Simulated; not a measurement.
# How much does Cd in Ru(0001), 2x2 scatter?, part 2 of 3

How strong a scatterer is Cd in Ru(0001), 2x2, and does relaxation matter?

unnamed code; plane-wave DFT, PBE, PAW files; ballistic transport by layer matching (Landauer), zero bias; PAW set soft_1 (the session's first sound run).

So far, resistivity per at.% scaled from this dense plane, with the factor 3/4 for isotropic scattering (µΩ cm): step 3 (resistance at ideal sites) 6.26.

## Step 4: Relaxing the neighbours

The neighbours of the defect are let go while the lead's layers stay on their sites, since a lead must repeat to 0.01 Å.

This step: plane-wave DFT, PBE, PAW files; relaxation with the lead's layers held; PAW set soft_1.

input.yaml reads:

```yaml
crystal:
  lattice:
    - [5.4116, 0.0, 0.0]
    - [-2.7058, 4.6865830751, 0.0]
    - [0.0, 0.0, 34.2552]
  atoms:
    - { symbol: Ru, position: [0.1666666667, 0.3333333333, 0.03125] }
    - { symbol: Ru, position: [0.1666666667, 0.8333333333, 0.03125] }
    - { symbol: Ru, position: [0.6666666667, 0.3333333333, 0.03125] }
    - { symbol: Ru, position: [0.6666666667, 0.8333333333, 0.03125] }
    - { symbol: Ru, position: [0.3333333333, 0.1666666667, 0.09375] }
    - { symbol: Ru, position: [0.3333333333, 0.6666666667, 0.09375] }
    - { symbol: Ru, position: [0.8333333333, 0.1666666667, 0.09375] }
    - { symbol: Ru, position: [0.8333333333, 0.6666666667, 0.09375] }
    - { symbol: Ru, position: [0.1666666667, 0.3333333333, 0.15625] }
    - { symbol: Ru, position: [0.1666666667, 0.8333333333, 0.15625] }
    - { symbol: Ru, position: [0.6666666667, 0.3333333333, 0.15625] }
    - { symbol: Ru, position: [0.6666666667, 0.8333333333, 0.15625] }
    - { symbol: Ru, position: [0.3333333333, 0.1666666667, 0.21875] }
    - { symbol: Ru, position: [0.3333333333, 0.6666666667, 0.21875] }
    - { symbol: Ru, position: [0.8333333333, 0.1666666667, 0.21875] }
    - { symbol: Ru, position: [0.8333333333, 0.6666666667, 0.21875] }
    - { symbol: Ru, position: [0.1666666667, 0.3333333333, 0.28125] }
    - { symbol: Ru, position: [0.1666666667, 0.8333333333, 0.28125] }
    - { symbol: Ru, position: [0.6666666667, 0.3333333333, 0.28125] }
    - { symbol: Ru, position: [0.6666666667, 0.8333333333, 0.28125] }
    - { symbol: Ru, position: [0.3333333333, 0.1666666667, 0.34375] }
    - { symbol: Ru, position: [0.3333333333, 0.6666666667, 0.34375] }
    - { symbol: Ru, position: [0.8333333333, 0.1666666667, 0.34375] }
    - { symbol: Ru, position: [0.8333333333, 0.6666666667, 0.34375] }
    - { symbol: Ru, position: [0.1666666667, 0.3333333333, 0.40625] }
    - { symbol: Ru, position: [0.1666666667, 0.8333333333, 0.40625] }
    - { symbol: Ru, position: [0.6666666667, 0.3333333333, 0.40625] }
    - { symbol: Ru, position: [0.6666666667, 0.8333333333, 0.40625] }
    - { symbol: Ru, position: [0.3333333333, 0.1666666667, 0.46875] }
    - { symbol: Ru, position: [0.3333333333, 0.6666666667, 0.46875] }
    - { symbol: Ru, position: [0.8333333333, 0.1666666667, 0.46875] }
    - { symbol: Ru, position: [0.8333333333, 0.6666666667, 0.46875] }
    - { symbol: Cd, position: [0.1666666667, 0.3333333333, 0.53125] }
    - { symbol: Ru, position: [0.1666666667, 0.8333333333, 0.53125] }
    - { symbol: Ru, position: [0.6666666667, 0.3333333333, 0.53125] }
    - { symbol: Ru, position: [0.6666666667, 0.8333333333, 0.53125] }
    - { symbol: Ru, position: [0.3333333333, 0.1666666667, 0.59375] }
    - { symbol: Ru, position: [0.3333333333, 0.6666666667, 0.59375] }
    - { symbol: Ru, position: [0.8333333333, 0.1666666667, 0.59375] }
    - { symbol: Ru, position: [0.8333333333, 0.6666666667, 0.59375] }
    - { symbol: Ru, position: [0.1666666667, 0.3333333333, 0.65625] }
    - { symbol: Ru, position: [0.1666666667, 0.8333333333, 0.65625] }
    - { symbol: Ru, position: [0.6666666667, 0.3333333333, 0.65625] }
    - { symbol: Ru, position: [0.6666666667, 0.8333333333, 0.65625] }
    - { symbol: Ru, position: [0.3333333333, 0.1666666667, 0.71875] }
    - { symbol: Ru, position: [0.3333333333, 0.6666666667, 0.71875] }
    - { symbol: Ru, position: [0.8333333333, 0.1666666667, 0.71875] }
    - { symbol: Ru, position: [0.8333333333, 0.6666666667, 0.71875] }
    - { symbol: Ru, position: [0.1666666667, 0.3333333333, 0.78125] }
    - { symbol: Ru, position: [0.1666666667, 0.8333333333, 0.78125] }
    - { symbol: Ru, position: [0.6666666667, 0.3333333333, 0.78125] }
    - { symbol: Ru, position: [0.6666666667, 0.8333333333, 0.78125] }
    - { symbol: Ru, position: [0.3333333333, 0.1666666667, 0.84375] }
    - { symbol: Ru, position: [0.3333333333, 0.6666666667, 0.84375] }
    - { symbol: Ru, position: [0.8333333333, 0.1666666667, 0.84375] }
    - { symbol: Ru, position: [0.8333333333, 0.6666666667, 0.84375] }
    - { symbol: Ru, position: [0.1666666667, 0.3333333333, 0.90625] }
    - { symbol: Ru, position: [0.1666666667, 0.8333333333, 0.90625] }
    - { symbol: Ru, position: [0.6666666667, 0.3333333333, 0.90625] }
    - { symbol: Ru, position: [0.6666666667, 0.8333333333, 0.90625] }
    - { symbol: Ru, position: [0.3333333333, 0.1666666667, 0.96875] }
    - { symbol: Ru, position: [0.3333333333, 0.6666666667, 0.96875] }
    - { symbol: Ru, position: [0.8333333333, 0.1666666667, 0.96875] }
    - { symbol: Ru, position: [0.8333333333, 0.6666666667, 0.96875] }
kpoints:
  mp_grid: { grid: [5, 5, 1] }
hamiltonian:
  xc: pbe
  pseudopotentials: { kind: paw, paw: { folder: soft_1 } }
scf:
  occupations: { method: fermi_dirac, width: 0.1 }
relax:
  f_tol: 0.03
  max_steps: 40
  constraints:
    - { sites: [0, 1, 2, 3, 4, 5, 6, 7, 8, 9, 10, 11, 12, 13, 14, 15, 16, 17, 18, 19, 44, 45, 46, 47, 48, 49, 50, 51, 52, 53, 54, 55, 56, 57, 58, 59, 60, 61, 62, 63] }
```

Run with:

```
> dft run input.yaml --threads 4 --pin off --max-ram 15360MiB --backend cpu --events-out ev --progress --plain --runs-dir out
```

Numbers of over 12 decimals in the logs are rounded to 6 here.

What it wrote:

```text
Warning: crystal.symmetry: narrowed to the stabiliser of the relax constraints — unitary ops 12 → 6; lowered at sites 20, 21, 22, 23, 44, 45, 46, 47 (the operations that carried what is held of a site onto what its image site leaves free; the constrained walk keeps no symmetry that its constraints do not admit)
[...]
Crystal: 64 atoms, lattice volume = 868.777 Å³
Basis set: ecut = 420 eV, 16909 PW (Γ), exchange–correlation on 80×80×480 points (8 copies of the dense FFT grid, shifted against one another)
Bands: 617, of which v1, the nominal top of the filled ones, is band 514 counted from 1 (513 counted from 0)
Symmetry: 6 space group operations
k-points: 5 of 25 (time reversal used)
[...]
SCF iter   1: F=—  HF=-378653.998535 eV  |F-HF|=—  |Δ(HF+E_count)|=         —  Δρ=1.24e-1  dr2=1.61e2  ethr=3.10e-3  ⟨swp⟩=5.0  Hψ=10067  notcnv=0  defer=1
[...]
SCF iter   8: F=-378612.534558 eV  HF=-378612.534567 eV  |F-HF|=8.67e-6  |Δ(HF+E_count)|=   9.62e-6  Δρ=1.92e-5  dr2=1.06e-5  ethr=2.19e-9  ⟨swp⟩=2.0  Hψ=9800  notcnv=0
SCF 1 converged in 8 iterations: F = -378612.534558 eV  dr2 = 1.06e-5
[...]
relax step   1: F+E_penalty+E_count = -378612.53455806 eV  Δ(F+E_penalty+E_count) = +0.000e0 eV  max|allowed force component| = 1.217e0 eV/Å  Δτ_max = 0.0000 Å  (8 SCF iters, dr2 threshold 2.25e-5 eV, accepted)
[...]
iter 1 solved again at ethr=3.63e-4 eV; its pass at ethr=3.10e-3 eV (dr2=3.73e0 eV) is discarded
[...]
SCF iter   6: F=-378612.838959 eV  HF=-378612.838993 eV  |F-HF|=3.33e-5  |Δ(HF+E_count)|=   1.86e-5  Δρ=2.79e-5  dr2=3.35e-5  ethr=9.01e-9  ⟨swp⟩=2.0  Hψ=8707  notcnv=0
SCF 2 converged in 6 iterations: F = -378612.838959 eV  dr2 = 3.35e-5
relax step   2: F+E_penalty+E_count = -378612.83895921 eV  Δ(F+E_penalty+E_count) = -3.044e-1 eV  max|allowed force component| = 3.811e-1 eV/Å  Δτ_max = 0.1390 Å  (6 SCF iters, dr2 threshold 9.26e-5 eV, accepted)
SCF iter   1: F=—  HF=-378612.902632 eV  |F-HF|=—  |Δ(HF+E_count)|=         —  Δρ=2.86e-3  dr2=5.02e-1  ethr=3.59e-4  ⟨swp⟩=3.4  Hψ=5455  notcnv=0  defer=51
[...]
SCF iter   7: F=-378612.891984 eV  HF=-378612.891986 eV  |F-HF|=2.27e-6  |Δ(HF+E_count)|=   4.27e-7  Δρ=3.74e-6  dr2=2.31e-6  ethr=8.83e-10  ⟨swp⟩=3.0  Hψ=8217  notcnv=0
SCF 3 converged in 7 iterations: F = -378612.891984 eV  dr2 = 2.31e-6
relax step   3: F+E_penalty+E_count = -378612.89198367 eV  Δ(F+E_penalty+E_count) = -5.302e-2 eV  max|allowed force component| = 8.760e-2 eV/Å  Δτ_max = 0.0400 Å  (7 SCF iters, dr2 threshold 9.08e-6 eV, accepted)
SCF iter   1: F=—  HF=-378612.891312 eV  |F-HF|=—  |Δ(HF+E_count)|=         —  Δρ=2.14e-4  dr2=6.29e-4  ethr=3.63e-6  ⟨swp⟩=2.0  Hψ=5058  notcnv=0  defer=51
[...]
SCF iter   6: F=-378612.893051 eV  HF=-378612.893051 eV  |F-HF|=6.17e-9  |Δ(HF+E_count)|=   1.05e-8  Δρ=4.77e-7  dr2=6.71e-9  ethr=9.73e-12  ⟨swp⟩=3.0  Hψ=8222  notcnv=0
SCF 4 converged in 6 iterations: F = -378612.893051 eV  dr2 = 6.71e-9
relax step   4: F+E_penalty+E_count = -378612.89305074 eV  Δ(F+E_penalty+E_count) = -1.067e-3 eV  max|allowed force component| = 2.383e-2 eV/Å  Δτ_max = 0.0055 Å  (6 SCF iters, accepted)
SCF converged after 6 iterations
Free energy (F): -378612.893051 eV
[...]
Internal energy: -378610.825041 eV  (E = F + TS)
E sigma→0 (E₀):  -378611.859046 eV
Entropy (-TS):   -2.068010 eV (-32.313 meV/atom)
Fermi energy:    23.376938 eV
[...]
--- Forces (eV/Å), atoms counted from 1 ---
  atom   1  Ru     0.00000000     0.00000000     0.00391977
  atom   2  Ru     0.00701735     0.00405147     0.00132249
  atom   3  Ru     0.00000000    -0.00810293     0.00132249
  atom   4  Ru    -0.00701735     0.00405147     0.00132249
  atom   5  Ru     0.00098599    -0.00056926    -0.00964776
  atom   6  Ru     0.00000000     0.00113852    -0.00964776
  atom   7  Ru    -0.00098599    -0.00056926    -0.00964776
  atom   8  Ru     0.00000000    -0.00000000     0.03167339
  atom   9  Ru     0.00000000     0.00000000     0.08325437
  atom  10  Ru    -0.00006768    -0.00003908    -0.00712863
  atom  11  Ru     0.00000000     0.00007815    -0.00712863
  atom  12  Ru     0.00006768    -0.00003908    -0.00712863
  atom  13  Ru     0.01252573    -0.00723174    -0.08839783
  atom  14  Ru    -0.00000000     0.01446347    -0.08839783
  atom  15  Ru    -0.01252573    -0.00723174    -0.08839783
  atom  16  Ru     0.00000000    -0.00000000     0.04574431
  atom  17  Ru     0.00000000     0.00000000     0.02541689
  atom  18  Ru    -0.02284797    -0.01319128    -0.25490119
  atom  19  Ru    -0.00000000     0.02638256    -0.25490119
  atom  20  Ru     0.02284797    -0.01319128    -0.25490119
  atom  21  Ru     0.00082669    -0.00047729    -0.00430061
  atom  22  Ru     0.00000000     0.00095458    -0.00430061
  atom  23  Ru    -0.00082669    -0.00047729    -0.00430061
  atom  24  Ru     0.00000000    -0.00000000     0.00724848
  atom  25  Ru     0.00000000     0.00000000     0.01473500
  atom  26  Ru    -0.00537983    -0.00310605    -0.01473025
  atom  27  Ru    -0.00000000     0.00621209    -0.01473025
  atom  28  Ru     0.00537983    -0.00310605    -0.01473025
  atom  29  Ru     0.00452928    -0.00261498    -0.00011026
  atom  30  Ru     0.00000000     0.00522996    -0.00011026
  atom  31  Ru    -0.00452928    -0.00261498    -0.00011026
  atom  32  Ru     0.00000000    -0.00000000     0.02383125
  atom  33  Cd    -0.00000000     0.00000000    -0.00188631
  atom  34  Ru    -0.00322190    -0.00186017    -0.00075606
  atom  35  Ru     0.00000000     0.00372034    -0.00075606
  atom  36  Ru     0.00322190    -0.00186017    -0.00075606
  atom  37  Ru     0.00765599    -0.00442019     0.00046709
  atom  38  Ru    -0.00000000     0.00884038     0.00046709
  atom  39  Ru    -0.00765599    -0.00442019     0.00046709
  atom  40  Ru     0.00000000    -0.00000000    -0.02291120
[...]
atom  53  Ru     0.01322644    -0.00763629     0.05502188
  atom  54  Ru     0.00000000     0.01527258     0.05502188
  atom  55  Ru    -0.01322644    -0.00763629     0.05502188
  atom  56  Ru    -0.00000000    -0.00000000    -0.06108055
  atom  57  Ru    -0.00000000     0.00000000    -0.07926207
  atom  58  Ru     0.00003917     0.00002261    -0.00386662
  atom  59  Ru     0.00000000    -0.00004523    -0.00386662
  atom  60  Ru    -0.00003917     0.00002261    -0.00386662
  atom  61  Ru     0.00080875    -0.00046693     0.00822831
  atom  62  Ru     0.00000000     0.00093386     0.00822831
  atom  63  Ru    -0.00080875    -0.00046693     0.00822831
  atom  64  Ru     0.00000000    -0.00000000    -0.02245156
  max |Σ_I F_I| component: 7.60e-6 eV/Å
--- Relaxed structure (4 steps of the walk, 4 accepted, 0 SCFs on fresh bases) ---
  F+E_penalty+E_count = -378612.89305074 eV   max|allowed force component| = 2.383e-2 eV/Å
  atoms:
    - { symbol: Ru, position: [0.166667, 0.333333, 0.03125] }
    - { symbol: Ru, position: [0.166667, 0.833333, 0.03125] }
    - { symbol: Ru, position: [0.666667, 0.333333, 0.03125] }
    - { symbol: Ru, position: [0.666667, 0.833333, 0.03125] }
    - { symbol: Ru, position: [0.333333, 0.166667, 0.093750] }
    - { symbol: Ru, position: [0.333333, 0.666667, 0.093750] }
    - { symbol: Ru, position: [0.833333, 0.166667, 0.093750] }
    - { symbol: Ru, position: [0.833333, 0.666667, 0.093750] }
    - { symbol: Ru, position: [0.166667, 0.333333, 0.15625] }
    - { symbol: Ru, position: [0.166667, 0.833333, 0.15625] }
    - { symbol: Ru, position: [0.666667, 0.333333, 0.15625] }
    - { symbol: Ru, position: [0.666667, 0.833333, 0.15625] }
    - { symbol: Ru, position: [0.333333, 0.166667, 0.218750] }
    - { symbol: Ru, position: [0.333333, 0.666667, 0.218750] }
    - { symbol: Ru, position: [0.833333, 0.166667, 0.218750] }
    - { symbol: Ru, position: [0.833333, 0.666667, 0.218750] }
    - { symbol: Ru, position: [0.166667, 0.333333, 0.28125] }
    - { symbol: Ru, position: [0.166667, 0.833333, 0.28125] }
    - { symbol: Ru, position: [0.666667, 0.333333, 0.28125] }
    - { symbol: Ru, position: [0.666667, 0.833333, 0.28125] }
    - { symbol: Ru, position: [0.333161, 0.166839, 0.343061] }
    - { symbol: Ru, position: [0.333161, 0.666321, 0.343061] }
    - { symbol: Ru, position: [0.833679, 0.166839, 0.343061] }
    - { symbol: Ru, position: [0.833333, 0.666667, 0.343624] }
    - { symbol: Ru, position: [0.166667, 0.333333, 0.405608] }
    - { symbol: Ru, position: [0.164881, 0.832440, 0.405094] }
    - { symbol: Ru, position: [0.667560, 0.335119, 0.405094] }
    - { symbol: Ru, position: [0.667560, 0.832440, 0.405094] }
    - { symbol: Ru, position: [0.335925, 0.164075, 0.465906] }
    - { symbol: Ru, position: [0.335925, 0.671850, 0.465906] }
    - { symbol: Ru, position: [0.828150, 0.164075, 0.465906] }
    - { symbol: Ru, position: [0.833333, 0.666667, 0.469035] }
    - { symbol: Cd, position: [0.166667, 0.333333, 0.531046] }
    - { symbol: Ru, position: [0.166714, 0.833357, 0.531013] }
    - { symbol: Ru, position: [0.666643, 0.333286, 0.531013] }
    - { symbol: Ru, position: [0.666643, 0.833357, 0.531013] }
    - { symbol: Ru, position: [0.335971, 0.164029, 0.596157] }
    - { symbol: Ru, position: [0.335971, 0.671942, 0.596157] }
    - { symbol: Ru, position: [0.828058, 0.164029, 0.596157] }
    - { symbol: Ru, position: [0.833333, 0.666667, 0.593026] }
    - { symbol: Ru, position: [0.166667, 0.333333, 0.656433] }
[...]
- { symbol: Ru, position: [0.333333, 0.166667, 0.84375] }
    - { symbol: Ru, position: [0.333333, 0.666667, 0.84375] }
    - { symbol: Ru, position: [0.833333, 0.166667, 0.84375] }
    - { symbol: Ru, position: [0.833333, 0.666667, 0.84375] }
    - { symbol: Ru, position: [0.166667, 0.333333, 0.906250] }
    - { symbol: Ru, position: [0.166667, 0.833333, 0.906250] }
    - { symbol: Ru, position: [0.666667, 0.333333, 0.906250] }
    - { symbol: Ru, position: [0.666667, 0.833333, 0.906250] }
    - { symbol: Ru, position: [0.333333, 0.166667, 0.96875] }
    - { symbol: Ru, position: [0.333333, 0.666667, 0.96875] }
    - { symbol: Ru, position: [0.833333, 0.166667, 0.96875] }
    - { symbol: Ru, position: [0.833333, 0.666667, 0.96875] }
```

The job ended after 3.9 min (4 threads of Intel Xeon Platinum 8488C (Sapphire Rapids), shared host; peak memory 8.1 GiB; 15 min of CPU time).

Step by step:

```csv
step,energy less that of the first step (eV),largest force component (eV/Å)
1,0.0000,1.2171
2,-0.3044,0.3811
3,-0.3574,0.0876
4,-0.3585,0.0238
```

The atoms that moved most (Å):

```
atom      dx      dy      dz  length
Ru30   0.000   0.024  -0.097   0.100
Ru29   0.021  -0.012  -0.097   0.100
Ru31  -0.021  -0.012  -0.097   0.100
Ru38   0.000   0.025   0.082   0.086
Ru37   0.021  -0.012   0.082   0.086
Ru39  -0.021  -0.012   0.082   0.086
Ru26  -0.007  -0.004  -0.040   0.040
Ru28   0.007  -0.004  -0.040   0.040
```

Numbers from this step:

| Quantity | Value |
| --- | --- |
| free energy | -378612.8931 eV |
| energy at zero smearing | -378611.8590 eV |

The largest force component on a free atom ends at 0.024 eV/Å, under the tolerance of 0.03, after 4 steps.

[end of part 2 of 3]

[Logs are printed without paths, hosts, clocks, repeated set-up lines and the standing remarks that a program may print on its own settings, such as how far it seeks lower states.]

[Hosts, paths, dates, database ids (printed as entryN), source tags and the programs' standing remarks are cut or masked in the printed files.]
